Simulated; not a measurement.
## KNiO₂: settings compared

Input:

```yaml
crystal:
  lattice:
    - [3.920494, -0.016929, 0.027357]
    - [-0.016929, 3.833947, 0.02643]
    - [0.056766, 0.054844, 7.660098]
  atoms:
    - { symbol: O, position: [0.73618, 0.254859, 0.001612] }
    - { symbol: O, position: [0.249142, 0.721528, 0.992652] }
    - { symbol: K, position: [0.21684, 0.262485, 0.651168] }
    - { symbol: K, position: [0.748045, 0.745237, 0.343161] }
    - { symbol: Ni, position: [0.245348, 0.226759, 0.073741], spin: 1.5 }
    - { symbol: Ni, position: [0.777764, 0.781704, 0.927559], spin: -1.5 }
    - { symbol: O, position: [0.224586, 0.249453, 0.331821], spin: 0.5 }
    - { symbol: O, position: [0.752033, 0.740345, 0.693303], spin: -0.6 }
kpoints:
  mp_grid: { grid: [5, 5, 3], shift: [0.5, 0.5, 0.0] }
magnetization:
  spin_polarized: true
scf:
  occupations: { method: fermi_dirac, width: 0.012 }
hamiltonian:
  pseudopotentials: { kind: paw }
  xc: pbe
  hubbard:
    projectors: all-electron-ortho-atomic
    sites: [{ species: Ni, l: d, u_eff: 4.55 }]
basis:
  ecutwfc: 420
output:
  forces: true
  stress: true
  eigenvalues: true
```

The command:

```bash
dft run input.yaml --threads 1 --pin off --max-ram 2560MiB --backend cpu --events-out ev --progress --plain --runs-dir out
```

Origin of the cell: a cell with some sites substituted, so it need not be a known compound.

Output of this run (shortened):

```
O: projections on atomic orbitals take those of the free atom [He] 2s2 2p4, of charge +0.00 (hamiltonian.pseudopotentials.projection_atoms); the dataset's partial waves leave at most 1.9e-8 o […]
K: projections on atomic orbitals take those of the free atom [Ne] 3s2 3p6 4s1, of charge +0.00 (hamiltonian.pseudopotentials.projection_atoms); the dataset's partial waves leave at most 2.3e […]
Ni: projections on atomic orbitals take those of the free atom [Ne] 3s2 3p6 3d8 4s2, of charge +0.00 (hamiltonian.pseudopotentials.projection_atoms); the dataset's partial waves leave at most […]
Pseudopotentials: kind: paw
Pseudopotential: O, paw, valence charge 6, recommended cutoff 420 eV (normal), O.paw
Pseudopotential: K, paw, valence charge 9, recommended cutoff 420 eV (normal), K.paw
Pseudopotential: Ni, paw, valence charge 18, recommended cutoff 420 eV (normal), Ni.paw
Functional definition: PBE
  exchange = pbe_x(kappa = kappa, mu = beta*pi^2/3)
  correlation = pbe_c(beta = beta)
Crystal: 8 atoms, lattice volume = 115.125 Å³
Basis set: ecut = 420 eV, 2277 PW (Γ), exchange–correlation on 54×54×108 points (8 copies of the dense FFT grid, shifted against one another)
[… 12 lines left out …]
Initial density: superposition of atomic densities (chi_scale 0.1, normalization cell, long waves kept (reshape's long-wave potential 0.45 eV rms))
Starting moments: Σ|m| = 4.1 μB on 4 of 8 sites
Functional: x = pbe(κ = 0.804, μ = 0.219515), c = pbe(β = 0.066725)
SCF iter   1: F=—  HF=-17027.859355 eV  Δρ=1.72e-1  dr2=1.02e2  dr2_m=5.15e0  M=-0.234 μB ∫|m|=1.156 μB  defer=18
SCF iter   2: F=—  HF=-17020.897443 eV  Δρ=1.36e-1  dr2=3.37e1  dr2_m=5.34e0  M=0.238 μB ∫|m|=4.967 μB  defer=397
SCF iter   3: F=—  HF=-17018.054182 eV  Δρ=7.22e-2  dr2=1.10e1  dr2_m=1.37e0  M=-1.238 μB ∫|m|=4.257 μB  defer=396
SCF iter   4: F=—  HF=-17018.196269 eV  Δρ=4.90e-2  dr2=5.93e0  dr2_m=5.19e-1  M=0.117 μB ∫|m|=4.273 μB  defer=414
SCF iter   5: F=—  HF=-17018.202782 eV  Δρ=3.93e-2  dr2=5.45e0  dr2_m=1.83e-1  M=0.226 μB ∫|m|=3.912 μB  defer=414
[… 25 lines left out …]
SCF iter  31: F=—  HF=-17018.222928 eV  Δρ=1.52e-5  dr2=4.57e-7  dr2_m=3.21e-8  M=-0.277 μB ∫|m|=4.878 μB
SCF iter  32: F=—  HF=-17018.222928 eV  Δρ=1.07e-5  dr2=1.95e-7  dr2_m=2.19e-8  M=-0.277 μB ∫|m|=4.878 μB
SCF iter  33: F=—  HF=-17018.222928 eV  Δρ=1.19e-5  dr2=3.29e-7  dr2_m=3.21e-8  M=-0.277 μB ∫|m|=4.878 μB
SCF iter  34: F=—  HF=-17018.222928 eV  Δρ=1.13e-5  dr2=3.35e-7  dr2_m=3.18e-8  M=-0.277 μB ∫|m|=4.878 μB
SCF iter  35: F=-17018.222928 eV  HF=-17018.222928 eV  Δρ=4.62e-6  dr2=4.06e-8  dr2_m=7.06e-9  M=-0.277 μB ∫|m|=4.878 μB
SCF 1 converged in 35 iterations: F = -17018.222928 eV  dr2 = 4.06e-8
SCF converged after 35 iterations
Magnetization: -0.2771 μB (38.8614 up, 39.1386 down)
Absolute magnetization: 4.8794 μB (∫|ρ↑−ρ↓|, with the PAW one-centre terms)
Spin contamination: 2.4409 ħ² per cell (⟨S²⟩ above its minimum at these occupations)
Per-site moments (μB) at R_I (Å): [(-0.085179, 0.790315), (-0.031406, 0.798588), (0.000363, 1.009523), (-0.000408, 1.104037), (1.518684, 0.817036), (-1.534176, 0.745761), (0.526150, 0.817036), (-0.567420, 0.745761)]
Free energy (F): -17018.222928 eV
Harris-Foulkes:  -17018.222928 eV  (|F-HF|=3.06e-8)
Internal energy: -17018.219838 eV  (E = F + TS)
E sigma→0 (E₀):  -17018.221383 eV
Entropy (-TS):   -0.003090 eV (-0.386 meV/atom)
Fermi energy:    6.578162 eV
--- Per-component energies (eV) ---
  E_band       = -1166.087848
  E_kinetic    = 1754.099508
  E_local      = -14685.336415  (includes V_loc(G=0)·N_el)
  E_nonlocal   = 1494.192011
  E_hartree    = 6230.695844
  E_xc         = -730.363741
  E_vxc        = -918.584050  (∫ρ·V_xc dr)
  E_hubbard    = 2.586567  (on-site DFT+U / exact-exchange correction)
  E_vhub       = -32.374805  (the Hubbard potential's part of the band-sum identity)
  E_paw        = -5450.210770  (= ΣΔE_a)
  E_vpaw       = -1239.491573  (= ΣTr[D̂ρ^β])
  E_aug_tail   = 0.010622  (compensation charges beyond the density's cutoff)
  E_ewald      = -5633.893464
  E_smearing   = -0.003090  (= −TS)
[… 7 lines left out …]
  atom   5  Ni     0.026371     0.473274     0.918046
  atom   6  Ni    -1.053852    -1.281968    -0.315838
  atom   7  O      0.209976    -0.195389    -1.358420
  atom   8  O     -0.184007     0.209266    -0.591698
  max |Σ_I F_I| component: 1.15e-4 eV/Å
--- Stress (GPa, compression-positive) ---
        2.145420       0.126495       0.254544
        0.126487       1.857218      -0.158630
        0.254552      -0.158624       4.654493
  P = ⅓ Tr σ = 2.8857 GPa (28.857 kbar)
Occupation matrices written to <dir>
```

The same input was run again with these changes:

1. `scf.eigensolver.kind` default → davidson; `basis.precision` default → f64
2. `crystal.symmetry` default → { detect: false }; `basis.ecutrho_ratio` default → 6
3. `scf.convergence.dr2_threshold` default → 1.0e-05; `scf.initial_density.chi_scale` default → 0.3
4. `hamiltonian.hubbard` { projectors: all-electron-ortho-atomic, sites: [{ species: Ni, l: d, u_eff: 4.55 }] } → { sites: [{ species: Ni, l: d, u_eff: 3.0 }], double_counting: amf }

```json
{"run": "base", "end": "converged", "SCF iterations": "35", "P (GPa)": "2.89", "max force component (eV/Å)": "1.358", "moment (μB)": "0.28", "ΔE(σ→0) (meV/atom)": "0"}
{"run": "1", "end": "converged", "SCF iterations": "35", "P (GPa)": "2.89", "max force component (eV/Å)": "1.358", "moment (μB)": "0.28", "ΔE(σ→0) (meV/atom)": "0.00"}
{"run": "2", "end": "converged", "SCF iterations": "35", "P (GPa)": "2.89", "max force component (eV/Å)": "1.358", "moment (μB)": "0.28", "ΔE(σ→0) (meV/atom)": "0.00"}
{"run": "3", "end": "converged", "SCF iterations": "29", "P (GPa)": "2.89", "max force component (eV/Å)": "1.359", "moment (μB)": "0.28", "ΔE(σ→0) (meV/atom)": "0.00"}
{"run": "4", "end": "converged", "SCF iterations": "31", "P (GPa)": "0.55", "max force component (eV/Å)": "1.726", "moment (μB)": "0.20", "ΔE(σ→0) (meV/atom)": "–"}
```

Energies are compared only where functional, datasets, charge and starting cell are the same.

Caveats of the base run: one start, so the magnetic state may not be the lowest; the k mesh is coarse if the cell is a metal.

Run 3: the SCF threshold is loose for forces.

The base run ran for 70 s on 1 thread of Intel(R) Xeon(R) 6975P-C (Granite Rapids), with other jobs on the host, peak memory 0.76 GiB, from the program's own first density.
